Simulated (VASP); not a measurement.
Set up this calculation in VASP 6.6.1, as the native input.

```yaml
Task: single point
Functional: PBE
Potentials_or_basis: VASP PAW PBE potentials, release 64 (Mg, Se)
Cutoff: 520 eV
k_mesh: 6 × 6 × 6
Occupations: gaussian, width 0.01 eV
Spin: no spin polarisation
Dipole_correction: no
Further_INCAR_settings: ALGO = Normal; EDIFF = 1e-06; NBANDS = 11
```

The structure of MgSe lies in POSCAR:

```
MgSe
1.0
    0.0000000000      2.9735414855      2.9735414855
    2.9735414855      0.0000000000      2.9735414855
    2.9735414855      2.9735414855      0.0000000000
Mg Se
1 1
Direct
    0.0000000000      0.0000000000      0.0000000000
    0.2500000000      0.2500000000      0.2500000000
```

The cell was built by a generator and needn't be a form met in nature.

These files were run (other wordings do the same):

INCAR

```
SYSTEM = MgSe
PREC = Accurate ; ENCUT = 520
EDIFF = 1E-6 ; ISMEAR = 0
SIGMA = 0.01 ; LREAL = .False.
LASPH = .True. ; NELM = 60
ALGO = Normal ; ISIF = 2
LWAVE = .False. ; LCHARG = .True.
GGA = PE ; LELF = .True.
LVHAR = .True. ; NBANDS = 11
```

KPOINTS

```
regular mesh
0
Gamma
  6 6 6
  0 0 0
```

Potentials or basis: VASP PAW PBE potentials, release 64 (Mg, Se).

Run with:

```sh
$ cat potpaw_PBE.64/Mg/POTCAR potpaw_PBE.64/Se/POTCAR > POTCAR
$ mpirun -np 1 vasp_std > vasp.out
```

Results of the run:

```
Pressure               : 1.1 GPa
Band gap on the k mesh : 2.64 eV, direct
```

Wall time 6.2 s on 1 thread of Intel(R) Xeon(R) Platinum 8559C (Emerald Rapids) (shared host), peak memory 0.17 GiB.
